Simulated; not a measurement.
# Structure search for HfZr₃S₈

Theory: DFT PBE, scalar-relativistic, plane waves, PAW. All cells share a 420 eV cutoff and Γ-centred k meshes spaced at most about 0.3 Å⁻¹ (2π included). No spin polarisation.

Formation energies are uncorrected and refer to the elements' standard structures at the same level.

These are static total energies at zero pressure. The comparison covers the computed candidates alone. No dispersion correction is applied, so the spacing and binding between layers, chains or molecules are poorly described (P-3m1 at 26.5 Å³/atom, P-3m1 at 26.4 Å³/atom, C2/m, P2/m), and this can change margins and order among such cells. These runs have no spin–orbit coupling, which can matter for Hf. Kohn–Sham gaps at this level usually fall short of measured ones. The reference form of S is held partly by dispersion forces, which this level lacks.

Invented guesses were relaxed alike, and ends that match in structure were merged. ΔE counts from the first row. Coordination counts S atoms around Hf and Zr (those within 1.25 times the shortest such distance or 1.15 times the sum of covalent radii, 1.27 where that leaves under three). The ends were matched against large subsets of the Crystallography Open Database and the Materials Project, so a missing match doesn't prove that a structure is unreported.

| # | reached from | type and space group | atoms | Å³/atom | coordination | ΔE (meV/atom) | gap on mesh (eV) | in databases | checks |
| --- | --- | --- | --- | --- | --- | --- | --- | --- | --- |
| 1 | Zr and Hf ordered on cadmium iodide sites | P-3m1 (No. 164) | 12 | 26.5 | Hf 6, Zr 6 | 0 | 1.12 | no match | - |
| 2 | Zr and Hf ordered on cadmium iodide sites | P-3m1 (No. 164) | 12 | 26.4 | Hf 6, Zr 6 | 0 | 1.12 | no match | - |
| 3 | Zr and Hf ordered on cadmium iodide sites | C2/m (No. 12) | 12 | 26.4 | Hf 6, Zr 6 | 0 | 1.13 | no match | no imaginary mode at Γ (other wave vectors untested) |
| 4 | Zr and Hf ordered on cadmium iodide sites | P2/m (No. 10) | 12 | 26.4 | Hf 6, Zr 6 | 0 | 1.13 | no match | no imaginary mode at Γ (other wave vectors untested) |

The first two are tied within the noise. The first: Space group P-3m1 (No. 164), trigonal, a = 3.676 Å, c = 27.141 Å. Zr on a site of symmetry -3m is surrounded by 6 S at 2.57 Å; Zr on a site of symmetry 3m is surrounded by 6 S at 2.57 Å; Hf has 6 S at 2.56 Å; S on its first site has 3 Zr at 2.57 Å; S on its second site has 3 Hf at 2.56 Å; 2 more sites not described. Its energy over the elements is −1.569 eV/atom. Whether it is stable depends on the other phases of the system, which aren't compared here. An observed structure of this formula, if there is one, may be missing.

```
CELL_PARAMETERS angstrom
3.67634 0.00000 0.00000
-1.83817 3.18380 0.00000
0.00000 0.00000 27.14134
ATOMIC_POSITIONS crystal
Zr 0.00000 0.00000 0.00000
Zr 0.00000 0.00000 0.24920
Zr 0.00000 0.00000 0.75080
Hf 0.00000 0.00000 0.50000
S 0.66667 0.33333 0.19567
S 0.66667 0.33333 0.44711
S 0.66667 0.33333 0.69727
S 0.66667 0.33333 0.94647
S 0.33333 0.66667 0.05353
S 0.33333 0.66667 0.30273
S 0.33333 0.66667 0.55289
S 0.33333 0.66667 0.80433
```

The second: Space group P-3m1 (No. 164), trigonal, a = 7.353 Å, c = 6.761 Å. Zr has 6 S at 2.57–2.58 Å, 4 Zr at 3.68 Å and 2 Hf at 3.68 Å; Hf has 6 S at 2.56 Å and 6 Zr at 3.68 Å; S on a site of symmetry 3m is surrounded by 3 Zr at 2.57 Å; S on a site of symmetry m is surrounded by 1 Hf at 2.56 Å and 2 Zr at 2.58 Å. Counting S atoms around Hf and Zr, the first and the second both have Hf 6, Zr 6. Shaken at random and relaxed again, row 1 came back. Cells without such a test can be saddle points.

```xyz
12
Lattice="7.3532 0.0000 0.0000 -3.6766 6.3680 0.0000 0.0000 0.0000 6.7612" Properties=species:S:1:pos:R:3 pbc="T T T"
Zr   -1.8383    3.1840    0.0000
Zr    1.8383    3.1840    0.0000
Zr    3.6766    0.0000    0.0000
Hf    0.0000    0.0000    0.0000
S     0.0000    4.2454    5.3110
S     1.8258    1.0541    5.3139
S     3.6766    4.2598    5.3139
S     5.5274    1.0541    5.3139
S    -1.8508    5.3139    1.4473
S     0.0000    2.1083    1.4473
S     1.8508    5.3139    1.4473
S     3.6766    2.1227    1.4503
```
